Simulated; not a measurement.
Level of theory: DFT PBE, scalar-relativistic, plane waves, PAW. Cutoff 420 eV, Γ-centred meshes of about 0.25 Å⁻¹ or finer for metals and 0.3 Å⁻¹ for insulators (2π included), Gaussian smearing. No spin polarisation.

Temperature and zero-point effects are left out.

Two relaxed structures of ZrPd2Se5:

A.

```
Zr Pd Se
1.0
     3.76503    0.00000    0.00000
    -1.88252    3.26061    0.00000
     0.00000    0.00000   15.74879
Zr Pd Se
1 2 5
Cartesian
  0.0000 0.0000 0.0000
  0.0000 2.1737 6.2357
  1.8825 1.0869 9.5131
  1.8825 1.0869 5.0208
  0.0000 2.1737 10.7280
  0.0000 0.0000 7.8744
  0.0000 2.1737 1.6001
  1.8825 1.0869 14.1487
```

B.

```
Zr Pd Se
1.0
     3.58595    0.00000    0.00000
     0.00000   16.11619    0.00000
     0.00000    0.00000    6.82563
Zr Pd Se
2 4 10
Direct
  0.00000 0.50000 0.24064
  0.50000 0.00000 0.75936
  0.50000 0.34410 0.43529
  0.50000 0.65590 0.43529
  0.00000 0.15590 0.56471
  0.00000 0.84410 0.56471
  0.50000 0.39226 0.08446
  0.50000 0.60774 0.08446
  0.50000 0.50000 0.54741
  0.00000 0.69579 0.66670
  0.00000 0.30421 0.66670
  0.00000 0.10774 0.91554
  0.00000 0.89226 0.91554
  0.00000 0.00000 0.45259
  0.50000 0.19579 0.33330
  0.50000 0.80421 0.33330
```

Problem. Which is lower in energy, and by how much?

Solution. A is lower, by 23 meV/atom. A has space group P-3m1 (No. 164), 24.2 Å³/atom and no gap on its mesh; B has space group Pmmn (No. 59), 24.7 Å³/atom and no gap. Counting Se atoms around Pd and Zr (those within 1.25 times the shortest such distance or 1.15 times the sum of covalent radii, 1.27 where that leaves under three; a plus sign parts nearer from farther groups), A has Zr 6, Pd 3+3 and B has Zr 6, Pd 5. In A, Zr is surrounded by 6 Se at 2.70 Å; Pd has 3 Se at 2.49 Å and 3 Se at 2.72 Å; Se on a site of symmetry 3m has 3 Pd at 2.49 Å; 2 more sites not described. In B, Zr is surrounded by 6 Se at 2.71–2.76 Å and 4 Pd at 3.36 Å; Pd is surrounded by 5 Se at 2.47–2.63 Å and 2 Zr at 3.36 Å; Se on a site of symmetry m has 1 Pd at 2.52 Å and 2 Zr at 2.71 Å; 2 more sites not described. Both come from trial cells of a structure search.

The k mesh leaves some 4 meV/atom of noise in the energy of each metallic cell. No dispersion correction is applied, so the spacing and binding between layers, chains or molecules are poorly described (P-3m1, Pmmn), and this can change margins and order among such cells. Trial moments fell under 0.15 μB along the way in P-3m1; another start might hold them. With atoms moved at random, A came back. B had no clear such test and can be a saddle point.

Wall-clock times, where recorded: PBE single point (2 runs, 8 atoms), 13 s each on one thread; PBE cell relaxation (2 runs, 8 to 16 atoms), 1.7 to 2.8 min each on 1 to 4 threads; PBE phonon run, 11 min on 3 threads. They ran on Intel Xeon 6975P-C (Granite Rapids) or Intel Xeon Platinum 8259CL (Skylake/Cascade Lake). Launch command of the longest: `dft run input.yaml --threads 3 --pin off --max-ram 7680MiB --backend cpu --events-out ev --progress --plain --runs-dir out`. Each time covers all that its run computed. The hosts were shared, so the times are rough. The program was a development build.
